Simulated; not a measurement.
WO3 with one atom moved: Field gradients at the nuclei

The cell is a computed structure from the Materials Project (it need not be an observed phase), relaxed with PBE at fixed cell and then changed (atom 1 (W) moved by 0.10 Å).

```
CELL_PARAMETERS angstrom
5.23658 0.00000 0.00000
0.00000 5.23658 0.00000
0.00000 0.00000 7.89916
ATOMIC_POSITIONS crystal
W 0.00000 0.50000 0.22875
W 0.00000 0.50000 0.71609
W 0.50000 0.00000 0.28391
W 0.50000 0.00000 0.78391
O 0.29825 0.29825 0.75000
O 0.79825 0.79825 0.25000
O 0.29825 0.70175 0.25000
O 0.20175 0.20175 0.25000
O 0.79825 0.20175 0.75000
O 0.70175 0.70175 0.75000
O 0.20175 0.79825 0.75000
O 0.70175 0.29825 0.25000
O 0.00000 0.50000 0.99378
O 0.50000 0.00000 0.50622
O 0.00000 0.50000 0.49378
O 0.50000 0.00000 0.00622
```

Sites (sets of like atoms) are named by element and the number of their first atom in this list.

Level of theory: DFT, PBE, plane waves and PAW (field gradients read without the response of the frozen cores, which leaves them typically 4 to 6 % off), scalar-relativistic, 420 eV cutoff, Γ-centred 4×4×3 k-points, Fermi–Dirac smearing 0.02 eV.

C_Q = eQV_zz/h, which is 24.18 MHz for Q = 1 b and V_zz = 10²¹ V/m²; η = (V_xx − V_yy)/V_zz.

¹⁷O: I = 5/2, Q = -25.58 mb. Nuclear quadrupole moments: year-2017 set (Pyykkö).

Question: What field gradients does the calculation give at each kind of site?

Answer: 

| site | atoms (order as listed) | first shell | V_xx, V_yy, V_zz (10²¹ V/m²) | η | C_Q (MHz) |
| --- | --- | --- | --- | --- | --- |
| W1 | 1 | 6 O at 1.86–2.09 Å | -11.65, -11.65, 23.3 | 0.00 | – |
| W2 | 2 | 6 O at 1.76–2.19 Å | -7.14, -7.14, 14.27 | 0.00 | – |
| W3 | 3 | 6 O at 1.76–2.19 Å | -9.01, -9.01, 18.01 | 0.00 | – |
| W4 | 4 | 6 O at 1.76–2.19 Å | -8.64, -8.64, 17.28 | 0.00 | – |
| O5 | 5, 9, 10, 11 | 2 W at 1.90 Å, angle 158° | -1.31, -3.40, 4.71 | 0.44 | -2.91 |
| O6 | 6, 7, 8, 12 | 2 W at 1.89–1.90 Å, angle 158° | -1.31, -2.91, 4.22 | 0.38 | -2.61 |
| O13 | 13 | 2 W at 1.86–2.19 Å, angle 180° | -1.69, -1.69, 3.37 | 0.00 | -2.09 |
| O14 | 14 | 2 W at 1.76–2.19 Å, angle 180° | -0.87, -0.87, 1.75 | 0.00 | -1.08 |
| O15 | 15 | 2 W at 1.76–2.09 Å, angle 180° | -1.24, -1.24, 2.49 | 0.00 | -1.54 |
| O16 | 16 | 2 W at 1.76–2.19 Å, angle 180° | -0.91, -0.91, 1.82 | 0.00 | -1.13 |

An axis of threefold or higher order runs through W1, W2, W3, W4, O13 and O14 and others, so V_zz lies along it and η is zero.

W has no stable isotope with a ground-state quadrupole moment in the table, so no C_Q is given.

Without spin–orbit coupling the gradients at and beside W can be off by some per cent, at some sites by more. The atoms aren't relaxed after the move (largest force 4.0 eV/Å).

Timing: the run behind this (16 atoms in its input) took 13 s on one thread of AMD EPYC 9R14 (Zen 4), with a peak memory of 0.54 GiB. The command was `dft run input.yaml --threads 1 --pin off --max-ram 3072MiB --backend cpu --events-out ev --progress --plain --runs-dir out`. The host was shared, so the time is rough. The program was a development build.
